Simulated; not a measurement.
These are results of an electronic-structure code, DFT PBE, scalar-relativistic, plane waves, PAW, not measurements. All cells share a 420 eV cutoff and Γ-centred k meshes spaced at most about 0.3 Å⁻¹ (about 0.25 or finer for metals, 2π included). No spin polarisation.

Temperature and zero-point effects are left out.

Question: Which of these relaxed structures of TeWS4 is the lowest in energy?
A.

```
Te W S
1.0
    -2.99818    2.99818    3.03689
     2.99818   -2.99818    3.03689
     2.99818    2.99818   -3.03689
Te W S
1 1 4
Direct
  0.00000 0.00000 0.00000
  0.50000 0.50000 0.00000
  0.91822 0.41822 0.83644
  0.58178 0.08178 0.16356
  0.08178 0.91822 0.50000
  0.41822 0.58178 0.50000
```

B.

```
Te W S
1.0
     5.83141    0.00000    0.00000
     0.00000    5.83141    0.00000
     0.00000    0.00000    5.47947
Te W S
1 1 4
Direct
  0.50000 0.50000 0.00000
  0.50000 0.50000 0.50000
  0.78168 0.78168 0.50000
  0.21832 0.21832 0.50000
  0.78168 0.21832 0.50000
  0.21832 0.78168 0.50000
```

C.

```
Te W S
1.0
     7.72153    0.00000    0.00000
    -3.86077    6.68705    0.00000
     0.00000    0.00000    2.89822
Te W S
1 1 4
Direct
  0.66667 0.33333 0.00000
  0.00000 0.00000 0.00000
  0.33333 0.66667 0.00000
  0.71925 0.85962 0.50000
  0.14038 0.85962 0.50000
  0.14038 0.28075 0.50000
```

Answer: C. The next of these, B, lies 182 meV/atom higher. Forms: C P-6m2; B P4/mmm; A I422. C holds Te–Te chains (shortest 2.90 Å) (bonds between like non-metal atoms; other contacts aren't counted). All come from invented guesses. The lowest form computed isn't among them: it has space group Cmmm (No. 65), 22.9 Å³/atom and lies 226 meV/atom below the best shown. Even the lowest of the cells shown lies +0.24 eV/atom against the elements.

Weakly bound directions are ill-defined at this level, which has no dispersion term (P-6m2), and this can change margins and order among such cells. These runs have no spin–orbit coupling, which can matter for Te and W. Cells relaxed within their symmetry can be saddle points. Some candidate types were left out of the draw beforehand, so a known form may be missing.
